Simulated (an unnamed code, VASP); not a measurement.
Two plane-wave programs on TiTe

File INCAR:

```
ALGO = Normal ; EDIFF = 1E-6
ENCUT = 520 ; ISIF = 2
ISMEAR = -1 ; LASPH = True
LCHARG = True ; LDAU = True
LDAUJ = 0 0 ; LDAUL = 2 -1
LDAUPRINT = 1 ; LDAUTYPE = 2
LDAUU = 2 0 ; LELF = True
LMAXMIX = 4 ; LMIXTAU = True
LREAL = False ; LVHAR = True
LWAVE = False ; METAGGA = R2SCAN
NELM = 100 ; PREC = Accurate
SIGMA = 0.05
```

KPOINTS

```
k-points
0
Gamma
  8 8 8
```

File POSCAR:

```
TiTe
1.0
    0.0000000000      3.0500668100      3.0500668100
    3.0500668100      0.0000000000      3.0500668100
    3.0500668100      3.0500668100      0.0000000000
Ti Te
1 1
Direct
    0.5000000000      0.5000000000      0.5000000000
    0.0000000000      0.0000000000      0.0000000000
```

input.yaml

```yaml
crystal:
  lattice:
    - [0.0, 3.05006681, 3.05006681]
    - [3.05006681, 0.0, 3.05006681]
    - [3.05006681, 3.05006681, 0.0]
  atoms:
    - { symbol: Ti, position: [0.5, 0.5, 0.5] }
    - { symbol: Te, position: [0.0, 0.0, 0.0] }
hamiltonian:
  xc: r2scan
  pseudopotentials: { kind: paw }
  hubbard: { sites: [{ species: Ti, l: d, u_eff: 2.0 }] }
kpoints:
  mp_grid: { grid: [8, 8, 8] }
scf:
  occupations: { method: fermi_dirac, width: 0.05 }
output:
  forces: true
  stress: true
  eigenvalues: true
```

The cell comes from a database or a generator and needn't be the stable form of this composition.

Alike in both runs: task single point; functional r2SCAN; k mesh 8 × 8 × 8; occupations fermi-dirac, width 0.05 eV; no spin polarisation; Hubbard terms Ti d U = 2 eV.

|  | VASP | unnamed code |
| --- | --- | --- |
| version | VASP 6.6.1 | unnamed code |
| potentials or method | VASP PAW PBE potentials, release 64 (Ti_sv, Te) | unnamed-code PAW |
| plane-wave cutoff (eV) | 520 | 500 |
| valence electrons in the cell | 18 | 28 |

```tsv
	VASP	unnamed code	unnamed code less VASP
gap on the k mesh at the Fermi level (eV)	none	none	-
pressure (GPa)	-10.4	-9.7	+0.72
```

The programs project onto different local orbitals, so the same U acts differently. A gap of «none» marks a metal or a gap that the smearing closes. The two sets of potentials don't hold the same shells in valence.

Caveats: the U is typed as a test and isn't derived for this compound; the bands computed are all filled at some k points, so no gap is given (VASP); the PAW data sets were made with another functional, which shifts forces and pressure a little (VASP); U without spin polarisation on a metal has little footing (unnamed code); the PAW data sets come from PBE, with cores solved anew for the run's functional, which leaves a small shift of forces and pressure (unnamed code). The runs have no spin-orbit coupling, so splittings on Te are missing.

How long it took:

- unnamed code: 5 s of wall time on 2 threads of an Arm Neoverse V1, started by `dft run input.yaml --threads 2 --pin off --max-ram 5632MiB --backend cpu --events-out ev --progress --plain --runs-dir out`.

Each time is that of a single run on a host shared with other jobs, which can slow it. A run may also have computed things that aren't shown. The unnamed code was a development build. These times show the scale of the cost.
